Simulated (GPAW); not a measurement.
# CuO (P4_2/mmc) in GPAW: settings compared

One crystal, CuO, is run at these levels: r2SCAN, r2SCAN+U; tasks: single point.

Program: GPAW 26.7.0. These are calculated values, not measurements. Logs are shortened: lines on timing, memory, paths and dates and some standing lists are left out, and cuts for length are marked. The log counts tension as positive stress, the text compression.

## (1) The crystal as given

It takes space group P4_2/mmc (No. 131, tetragonal). Conventional cell: a = 3.422 Å, b = 3.422 Å, c = 4.260 Å, α = 90.00°, β = 90.00°, γ = 90.00°. Around Cu (site symmetry mmm) lie 4 O at 2.02 Å. Around O (site symmetry -4m2) lie 4 Cu at 2.02 Å and 2 O at 2.13 Å.

Measurements of this composition are mostly on another form, of space group No. 15.

## (2) Single point, r2SCAN

Contents of run.py:

```python
from ase.dft.bandgap import bandgap
from ase.io import read, write
from ase.units import Bohr, GPa
from gpaw import GPAW, PW
from gpaw.elf import elf_from_dft_calculation

atoms = read('POSCAR')

calc = GPAW(mode=PW(800),
            xc='MGGA_X_R2SCAN+MGGA_C_R2SCAN',
            kpts={'size': (6, 6, 5), 'gamma': True},
            occupations={'name': 'fermi-dirac', 'width': 0.05},
            nbands=33,
            convergence={'density': 1e-05, 'energy': 1e-05},
            maxiter=150,
            txt='gpaw.txt')
atoms.calc = calc
energy = atoms.get_potential_energy()
forces = atoms.get_forces()
stress = atoms.get_stress()
calc.write('gs.gpw')
write('result.traj', atoms)
print(f'Energy: {energy:.6f} eV')
print('Forces (eV/A):')
print(forces.round(4))
print('Stress (GPa):', (stress / GPa).round(3))
print('Fermi level:', round(calc.get_fermi_level(), 4), 'eV')
print(f'Gap: {bandgap(calc)[0]:.4f} eV, direct: {bandgap(calc, direct=True)[0]:.4f} eV')

# fields on the real-space grid
write('density.cube', atoms, data=calc.get_pseudo_density() * Bohr**3)
write('potential.cube', atoms, data=calc.get_electrostatic_potential())
write('elf.cube', atoms, data=elf_from_dft_calculation(calc).data)
```

Contents of POSCAR:

```
CuO
1.0
    3.4220509700      0.0000000000      0.0000000000
    0.0000000000      3.4220509700      0.0000000000
    0.0000000000      0.0000000000      4.2604614800
Cu O
2 2
Direct
    0.0000000000      0.5000000000      0.0000000000
    0.5000000000      0.0000000000      0.5000000000
    0.0000000000      0.0000000000      0.2500000000
    0.0000000000      0.0000000000      0.7500000000
```

Potentials or basis: GPAW PAW data sets (gpaw-data 1.2.1), pw.

The run is started by

```
> OMP_NUM_THREADS=1 python run.py
```

gpaw.txt:

```text
__  _  _
 | _ |_)|_||  |
 |__||  | ||/\| - 26.7.0

Input parameters:
  mode=PW(ecut=800.0),
  convergence={'density': 1e-05, 'energy': 1e-05},
  kpts=MonkhorstPack(size=(6, 6, 5), gamma=True),
  maxiter=150,
  nbands=33,
  occupations=Occupations(name='fermi-dirac', width=0.05),
  xc=XC(name='MGGA_X_R2SCAN+MGGA_C_R2SCAN')

Diagonalizing LCAO Hamiltonian
Converting LCAO to pw mode
   .-------.
  /|       |
 * |       |
 O |       |
 | |       |
 | .-Cu----.
 OCu      /
 *-------*

Atoms  # Å, Bohr magnetons
|   | symbol |        x |        y |        z |    initial magnetic moments |
|---|--------|----------|----------|----------|-----------------------------|
| 0 |     Cu | 0.000000 | 1.711025 | 0.000000 | ( 0.0000,  0.0000,  0.0000) |
| 1 |     Cu | 1.711025 | 0.000000 | 2.130231 | ( 0.0000,  0.0000,  0.0000) |
| 2 |      O | 0.000000 | 0.000000 | 1.065115 | ( 0.0000,  0.0000,  0.0000) |
| 3 |      O | 0.000000 | 0.000000 | 3.195346 | ( 0.0000,  0.0000,  0.0000) |

Unit cell  # Å
| periodic |        x |        y |        z |  lengths |    angles |
|----------|----------|----------|----------|----------|-----------|
|      yes | 3.422051 | 0.000000 | 0.000000 | 3.422051 | 90.000000 |
|      yes | 0.000000 | 3.422051 | 0.000000 | 3.422051 | 90.000000 |
|      yes | 0.000000 | 0.000000 | 4.260461 | 4.260461 | 90.000000 |

Number of symmetries: 8
Symmetry operations  # r_c * U_cc + t_c -> r_c
|   | kind |            matrix            |
|---|------|------------------------------|
| 0 |  E   |  1, 0, 0,  0, 1, 0,  0, 0, 1 |
| 1 |  σ   |  1, 0, 0,  0, 1, 0,  0, 0,-1 |
| 2 |  σ   |  1, 0, 0,  0,-1, 0,  0, 0, 1 |
| 3 |  C2  |  1, 0, 0,  0,-1, 0,  0, 0,-1 |
| 4 |  σ   | -1, 0, 0,  0, 1, 0,  0, 0, 1 |
| 5 |  C2  | -1, 0, 0,  0, 1, 0,  0, 0,-1 |
| 6 |  C2  | -1, 0, 0,  0,-1, 0,  0, 0, 1 |
| 7 |  i   | -1, 0, 0,  0,-1, 0,  0, 0,-1 |

BZ-sampling:
  Number of BZ points: 180
  Number of IBZ points: 48

  Monkhorst-Pack size: [6, 6, 5]
  Monkhorst-Pack shift: [0.08333333333333333, 0.08333333333333333, 0.0]

K-points  # in reciprocal-cell coordinates
|     |                                coordinates |     weight |
|-----|--------------------------------------------|------------|
|   0 | (  0.00000000,   0.00000000,   0.00000000) | 0.00555556 |
|   1 | (  0.00000000,   0.00000000,   0.20000000) | 0.01111111 |
|   2 | (  0.00000000,   0.00000000,   0.40000000) | 0.01111111 |
|   3 | (  0.00000000,   0.16666667,   0.00000000) | 0.01111111 |
|   4 | (  0.00000000,   0.16666667,   0.20000000) | 0.02222222 |
|   5 | (  0.00000000,   0.16666667,   0.40000000) | 0.02222222 |
|   6 | (  0.00000000,   0.33333333,   0.00000000) | 0.01111111 |
|   7 | (  0.00000000,   0.33333333,   0.20000000) | 0.02222222 |
|   8 | (  0.00000000,   0.33333333,   0.40000000) | 0.02222222 |
|   9 | (  0.00000000,   0.50000000,   0.00000000) | 0.00555556 |
| ... |                                            |            |
|  47 | (  0.50000000,   0.50000000,   0.40000000) | 0.01111111 |

Plane wave coefficients: 2584
Cutoff: 800.0 eV

Spin-components: 1 (collinear spins)
Bands:           33
Projectors:      22
Spin-degeneracy: 2
Datatype:        complex128

Parallelization:
  kpt:    1
  domain: 1
  band:   1

Density:
  Valence electrons: 34.0
  Components: 1
  Grid points: [24 24 28]
  Charge: 0.0  # |e|

Potential:
  Grid points: [24 24 28]

species:
  Cu:
    name:    Copper
    Z:       29.0
    valence: 11
    core:    18
    charge:  0.0  # [|e|]
    compensation charges:
      type: gauss
      rc: 0.33  # [Å]
      lmax: 2
    cutoffs:
      filter: 2.06  # [Å]
      core: 2.43  # [Å]
    projectors
    | kind |    occ | energy [eV] | rcut [Å] |
    |------|--------|-------------|----------|
    |   4s |  1.000 |      -4.609 |    1.164 |
    |   4p |  0.000 |      -0.698 |    1.164 |
    |   3d | 10.000 |      -5.039 |    1.058 |
    |    s |        |      22.603 |    1.164 |
    |    p |        |      26.513 |    1.164 |
    |    d |        |      22.172 |    1.058 |

    Using partial waves for Cu as LCAO basis

  O:
    name:    Oxygen
    Z:       8.0
    valence: 6
    core:    2
    charge:  0.0  # [|e|]
    compensation charges:
      type: gauss
      rc: 0.21  # [Å]
      lmax: 2
    cutoffs:
      filter: 1.17  # [Å]
      core: 0.83  # [Å]
    projectors
    | kind |    occ | energy [eV] | rcut [Å] |
    |------|--------|-------------|----------|
    |   2s |  2.000 |     -23.961 |    0.688 |
    |   2p |  4.000 |      -9.029 |    0.598 |
    |    s |        |       3.251 |    0.688 |
    |    p |        |      18.182 |    0.598 |
    |    d |        |       0.000 |    0.619 |

    Using partial waves for O as LCAO basis

Reference energy: -94124.608285  # eV

eigensolver:
  PPCG
  Converge bands: occupied
  niter=2

density mixing:
  MSR1-Mixer
  Pratt-step length: 0.05
  Maximum mixing coefficient: 0.75
  Old densities: 10
  SVD Regularization: 0.005
  Good broyden scale: 1.0
  Trust region scale: 1.0
  Backstep threshold: 4.0
  History deletion threshold: 6.0
  Fourier metric: weight=20.0, sigma=0.015

occupation numbers:
  Fermi-Dirac:
    width: 0.0500  # eV

poisson solver:
  ecut: 6400.0  # eV

xc functional:
  name: MGGA_X_R2SCAN+MGGA_C_R2SCAN with 2 nearest neighbor stencil

convergence criteria:
- Maximum integral of absolute [dens]ity change: 1e-05 electrons / valence electron
- Maximum [total energy] change in last 3 cyles: 1e-05 eV / valence electron
- Maximum integral of absolute [eigenst]ate change: 4e-08 eV^2 / valence electron
maximum number of iterations: 150

SCF iterations
|iter     | |      energy | eigst |  dens |
|---------|-|-------------|-------|-------|
|iter:   1| |  -45.312301 | +0.14 |       |
|iter:   2| |  -35.547337 | -0.95 | -0.85 |
|iter:   3| |  -32.766779 | -1.35 | -0.96 |
|iter:   4| |  -32.914624 | -2.62 | -1.53 |
|iter:   5| |  -32.943615 | -2.81 | -1.60 |
|iter:   6| |  -32.948423 | -3.04 | -1.94 |
|iter:   7| |  -32.948556 | -4.39 | -2.48 |
|iter:   8| |  -32.947936 | -4.91 | -2.59 |
|iter:   9| |  -32.947648 | -4.82 | -2.76 |
|iter:  10| |  -32.947653c| -6.47 | -3.71 |
|iter:  11| |  -32.947656c| -7.07 | -3.92 |
|iter:  12| |  -32.947655c| -8.07c| -4.42 |
|iter:  13| |  -32.947655c| -8.33c| -5.30c|

Converged in 13 steps
Energy contributions relative to reference atoms: (reference = -94124.608285)

Energy contributions:
  Kinetic:          11.656786
  Coulomb:         -16.092949
  Zero:              0.459590
  External:          0.000000
  Xc:              -28.962562
  Entropy:          -0.017039
  Spinorbit:         0.000000
  ----------------------------
  Free energy:     -32.956174
  Extrapolated:    -32.947655

dipole moment: (-26.622257, -26.622256, -9.118421)  # |e|*Ang

Fermi level: 4.464
Eigenvalues  # (at kpt = [0.000, 0.000, 0.000])
| band index |      eig [eV] | occ [0-2] |
|------------|---------------|-----------|
|          0 |       -16.718 |     2.000 |
|        ... |               |           |
|          7 |         0.785 |     2.000 |
|          8 |         1.580 |     2.000 |
|          9 |         1.820 |     2.000 |
|         10 |         1.971 |     2.000 |
|         11 |         2.107 |     2.000 |
|         12 |         2.107 |     2.000 |
[... 8 lines left out ...]
|         21 |        14.381 |     0.000 |
|         22 |        16.239 |     0.000 |
|        ... |               |           |
|         32 |        28.998 |     0.000 |

No gap
No difference between direct/indirect transitions

Forces  # eV/Ang
|       x |       y |        z |
|---------|---------|----------|
| 0.00000 | 0.00000 |  0.00000 |  # Cu   0
| 0.00000 | 0.00000 |  0.00000 |  # Cu   1
| 0.00000 | 0.00000 |  0.00001 |  # O    2
| 0.00000 | 0.00000 | -0.00001 |  # O    3

Stress tensor  # eV/Ang^3
|        x |        y |         z |
|----------|----------|-----------|
| 0.120262 | 0.000000 |  0.000000 |
| 0.000000 | 0.120261 |  0.000000 |
| 0.000000 | 0.000000 | -0.119366 |

# Writing to gs.gpw (mode='')
```

Run time: 4.7 min. Hardware: 1 thread of Arm Neoverse V1, shared host; peak memory 0.33 GiB.

Results:

| Item | Value |
| --- | --- |
| Free energy | -32.9562 eV |
| Pressure | -6.5 GPa |
| Band gap on the k mesh | none (metal or under the smearing width) |

Stress tensor (GPa, compression positive):
```
-19.27   0.00   0.00
  0.00 -19.27   0.00
  0.00   0.00  19.12
```

Levels at points of the mesh, in eV from the Fermi level:
```
           k point  band 15  band 16  band 17  band 18  band 19  band 20
(0.00, 0.00, 0.00)    -1.35     0.45     0.70     0.72     0.72     6.53
(0.00, 0.50, 0.00)    -1.83    -1.80     0.62     1.00     4.06     4.47
(0.50, 0.00, 0.00)    -1.83    -1.80     0.62     1.00     4.06     4.47
(0.50, 0.50, 0.00)    -1.74    -1.56    -1.56     1.04     1.39     8.46
```

Caveat: with this Cu data set, volumes or pressures lay over 1.5 % or 2 GPa off other programs in two to four cells of ten; the PAW data sets were made with another functional, which shifts forces and pressure a little; the run has no spin polarisation; semilocal functionals often make such compounds metallic where correlation or magnetic order opens a gap, which also shifts bond lengths.

## (3) Single point, r2SCAN+U

run.py: that of step 2 with these lines changed.

```diff
@@ -2,5 +2,4 @@
 from ase.io import read, write
-from ase.units import Bohr, GPa
+from ase.units import GPa
 from gpaw import GPAW, PW
-from gpaw.elf import elf_from_dft_calculation
 
@@ -12,2 +11,3 @@
             occupations={'name': 'fermi-dirac', 'width': 0.05},
+            setups={'Cu': ':d,1.0'},
             nbands=33,
@@ -28,6 +28 @@
 print(f'Gap: {bandgap(calc)[0]:.4f} eV, direct: {bandgap(calc, direct=True)[0]:.4f} eV')
-
-# fields on the real-space grid
-write('density.cube', atoms, data=calc.get_pseudo_density() * Bohr**3)
-write('potential.cube', atoms, data=calc.get_electrostatic_potential())
-write('elf.cube', atoms, data=elf_from_dft_calculation(calc).data)
```

POSCAR is that of step 2.

Potentials or basis: GPAW PAW data sets (gpaw-data 1.2.1), pw.

The run is started by

```
> OMP_NUM_THREADS=1 python run.py
```

gpaw.txt:

```text
__  _  _
 | _ |_)|_||  |
 |__||  | ||/\| - 26.7.0

Input parameters:
  mode=PW(ecut=800.0),
  convergence={'density': 1e-05, 'energy': 1e-05},
  kpts=MonkhorstPack(size=(6, 6, 5), gamma=True),
  maxiter=150,
  nbands=33,
  occupations=Occupations(name='fermi-dirac', width=0.05),
  setups={'Cu': ':d,1.0'},
  xc=XC(name='MGGA_X_R2SCAN+MGGA_C_R2SCAN')

Diagonalizing LCAO Hamiltonian
Converting LCAO to pw mode
   .-------.
  /|       |
 * |       |
 O |       |
 | |       |
 | .-Cu----.
 OCu      /
 *-------*

Atoms  # Å, Bohr magnetons
|   | symbol |        x |        y |        z |    initial magnetic moments |
|---|--------|----------|----------|----------|-----------------------------|
| 0 |     Cu | 0.000000 | 1.711025 | 0.000000 | ( 0.0000,  0.0000,  0.0000) |
| 1 |     Cu | 1.711025 | 0.000000 | 2.130231 | ( 0.0000,  0.0000,  0.0000) |
| 2 |      O | 0.000000 | 0.000000 | 1.065115 | ( 0.0000,  0.0000,  0.0000) |
| 3 |      O | 0.000000 | 0.000000 | 3.195346 | ( 0.0000,  0.0000,  0.0000) |

Unit cell  # Å
| periodic |        x |        y |        z |  lengths |    angles |
|----------|----------|----------|----------|----------|-----------|
|      yes | 3.422051 | 0.000000 | 0.000000 | 3.422051 | 90.000000 |
|      yes | 0.000000 | 3.422051 | 0.000000 | 3.422051 | 90.000000 |
|      yes | 0.000000 | 0.000000 | 4.260461 | 4.260461 | 90.000000 |

Number of symmetries: 8
Symmetry operations  # r_c * U_cc + t_c -> r_c
|   | kind |            matrix            |
|---|------|------------------------------|
| 0 |  E   |  1, 0, 0,  0, 1, 0,  0, 0, 1 |
| 1 |  σ   |  1, 0, 0,  0, 1, 0,  0, 0,-1 |
| 2 |  σ   |  1, 0, 0,  0,-1, 0,  0, 0, 1 |
| 3 |  C2  |  1, 0, 0,  0,-1, 0,  0, 0,-1 |
| 4 |  σ   | -1, 0, 0,  0, 1, 0,  0, 0, 1 |
| 5 |  C2  | -1, 0, 0,  0, 1, 0,  0, 0,-1 |
| 6 |  C2  | -1, 0, 0,  0,-1, 0,  0, 0, 1 |
| 7 |  i   | -1, 0, 0,  0,-1, 0,  0, 0,-1 |

BZ-sampling:
  Number of BZ points: 180
  Number of IBZ points: 48

  Monkhorst-Pack size: [6, 6, 5]
  Monkhorst-Pack shift: [0.08333333333333333, 0.08333333333333333, 0.0]

K-points  # in reciprocal-cell coordinates
|     |                                coordinates |     weight |
|-----|--------------------------------------------|------------|
|   0 | (  0.00000000,   0.00000000,   0.00000000) | 0.00555556 |
|   1 | (  0.00000000,   0.00000000,   0.20000000) | 0.01111111 |
|   2 | (  0.00000000,   0.00000000,   0.40000000) | 0.01111111 |
|   3 | (  0.00000000,   0.16666667,   0.00000000) | 0.01111111 |
|   4 | (  0.00000000,   0.16666667,   0.20000000) | 0.02222222 |
|   5 | (  0.00000000,   0.16666667,   0.40000000) | 0.02222222 |
|   6 | (  0.00000000,   0.33333333,   0.00000000) | 0.01111111 |
|   7 | (  0.00000000,   0.33333333,   0.20000000) | 0.02222222 |
|   8 | (  0.00000000,   0.33333333,   0.40000000) | 0.02222222 |
|   9 | (  0.00000000,   0.50000000,   0.00000000) | 0.00555556 |
| ... |                                            |            |
|  47 | (  0.50000000,   0.50000000,   0.40000000) | 0.01111111 |

Plane wave coefficients: 2584
Cutoff: 800.0 eV

Spin-components: 1 (collinear spins)
Bands:           33
Projectors:      22
Spin-degeneracy: 2
Datatype:        complex128

Parallelization:
  kpt:    1
  domain: 1
  band:   1

Density:
  Valence electrons: 34.0
  Components: 1
  Grid points: [24 24 28]
  Charge: 0.0  # |e|

Potential:
  Grid points: [24 24 28]

species:
  Cu:
    name:    Copper
    Z:       29.0
    valence: 11
    core:    18
    charge:  0.0  # [|e|]
    Hubbard: {U: 1.0,  # eV
              l: 2,
              scale: True}
    compensation charges:
      type: gauss
      rc: 0.33  # [Å]
      lmax: 2
    cutoffs:
      filter: 2.06  # [Å]
      core: 2.43  # [Å]
    projectors
    | kind |    occ | energy [eV] | rcut [Å] |
    |------|--------|-------------|----------|
    |   4s |  1.000 |      -4.609 |    1.164 |
    |   4p |  0.000 |      -0.698 |    1.164 |
    |   3d | 10.000 |      -5.039 |    1.058 |
    |    s |        |      22.603 |    1.164 |
    |    p |        |      26.513 |    1.164 |
    |    d |        |      22.172 |    1.058 |

    Using partial waves for Cu as LCAO basis

  O:
    name:    Oxygen
    Z:       8.0
    valence: 6
    core:    2
    charge:  0.0  # [|e|]
    compensation charges:
      type: gauss
      rc: 0.21  # [Å]
      lmax: 2
    cutoffs:
      filter: 1.17  # [Å]
      core: 0.83  # [Å]
    projectors
    | kind |    occ | energy [eV] | rcut [Å] |
    |------|--------|-------------|----------|
    |   2s |  2.000 |     -23.961 |    0.688 |
    |   2p |  4.000 |      -9.029 |    0.598 |
    |    s |        |       3.251 |    0.688 |
    |    p |        |      18.182 |    0.598 |
    |    d |        |       0.000 |    0.619 |

    Using partial waves for O as LCAO basis

Reference energy: -94124.608285  # eV

eigensolver:
  PPCG
  Converge bands: occupied
  niter=2

density mixing:
  MSR1-Mixer
  Pratt-step length: 0.05
  Maximum mixing coefficient: 0.75
  Old densities: 10
  SVD Regularization: 0.005
  Good broyden scale: 1.0
  Trust region scale: 1.0
  Backstep threshold: 4.0
  History deletion threshold: 6.0
  Fourier metric: weight=20.0, sigma=0.015

occupation numbers:
  Fermi-Dirac:
    width: 0.0500  # eV

poisson solver:
  ecut: 6400.0  # eV

xc functional:
  name: MGGA_X_R2SCAN+MGGA_C_R2SCAN with 2 nearest neighbor stencil

convergence criteria:
- Maximum integral of absolute [dens]ity change: 1e-05 electrons / valence electron
- Maximum [total energy] change in last 3 cyles: 1e-05 eV / valence electron
- Maximum integral of absolute [eigenst]ate change: 4e-08 eV^2 / valence electron
maximum number of iterations: 150

SCF iterations
|iter     | |      energy | eigst |  dens |
|---------|-|-------------|-------|-------|
|iter:   1| |  -44.145468 | +0.09 |       |
|iter:   2| |  -34.980780 | -0.97 | -0.88 |
|iter:   3| |  -32.572506 | -1.41 | -0.97 |
|iter:   4| |  -32.709886 | -2.73 | -1.53 |
|iter:   5| |  -32.744922 | -2.80 | -1.60 |
|iter:   6| |  -32.751892 | -3.07 | -1.95 |
|iter:   7| |  -32.751314 | -4.25 | -2.40 |
|iter:   8| |  -32.750794 | -4.85 | -2.60 |
|iter:   9| |  -32.750428 | -4.81 | -2.75 |
|iter:  10| |  -32.750437 | -6.36 | -3.65 |
|iter:  11| |  -32.750439c| -6.89 | -3.82 |
|iter:  12| |  -32.750439c| -8.01c| -4.39 |
|iter:  13| |  -32.750439c| -8.27c| -5.28c|

Converged in 13 steps
Energy contributions relative to reference atoms: (reference = -94124.608285)

Energy contributions:
  Kinetic:          19.886103
  Coulomb:         -23.218898
  Zero:              0.430592
  External:          0.000000
  Xc:              -29.839831
  Entropy:          -0.016811
  Spinorbit:         0.000000
  ----------------------------
  Free energy:     -32.758845
  Extrapolated:    -32.750439

dipole moment: (-26.592857, -26.592857, -9.080865)  # |e|*Ang

Fermi level: 4.390
Eigenvalues  # (at kpt = [0.000, 0.000, 0.000])
| band index |      eig [eV] | occ [0-2] |
|------------|---------------|-----------|
|          0 |       -16.742 |     2.000 |
|        ... |               |           |
|          7 |         0.654 |     2.000 |
|          8 |         1.341 |     2.000 |
|          9 |         1.553 |     2.000 |
|         10 |         1.694 |     2.000 |
|         11 |         1.848 |     2.000 |
|         12 |         1.848 |     2.000 |
[... 8 lines left out ...]
|         21 |        14.335 |     0.000 |
|         22 |        16.263 |     0.000 |
|        ... |               |           |
|         32 |        28.922 |     0.000 |

No gap
No difference between direct/indirect transitions

Forces  # eV/Ang
|        x |       y |        z |
|----------|---------|----------|
| -0.00000 | 0.00000 |  0.00000 |  # Cu   0
|  0.00000 | 0.00000 |  0.00000 |  # Cu   1
|  0.00000 | 0.00000 |  0.00001 |  # O    2
|  0.00000 | 0.00000 | -0.00001 |  # O    3

Stress tensor  # eV/Ang^3
|        x |        y |         z |
|----------|----------|-----------|
| 0.117725 | 0.000000 |  0.000000 |
| 0.000000 | 0.117725 |  0.000000 |
| 0.000000 | 0.000000 | -0.116755 |

# Writing to gs.gpw (mode='')
```

It took 4.7 min on 1 thread of Arm Neoverse V1, shared host; peak memory 0.33 GiB.

Results:

```yaml
Free_energy: -32.7588 eV
Pressure: -6.3 GPa
Band_gap_on_the_k_mesh: none (metal or under the smearing width)
```

Stress tensor (GPa, compression positive):
```
-18.86   0.00   0.00
  0.00 -18.86   0.00
  0.00   0.00  18.71
```

Caveat: with this Cu data set, volumes or pressures lay over 1.5 % or 2 GPa off other programs in two to four cells of ten; the PAW data sets were made with another functional, which shifts forces and pressure a little; the run has no spin polarisation; U without spin polarisation on a metal has little footing.

(Part 1 of 2 ends here.)
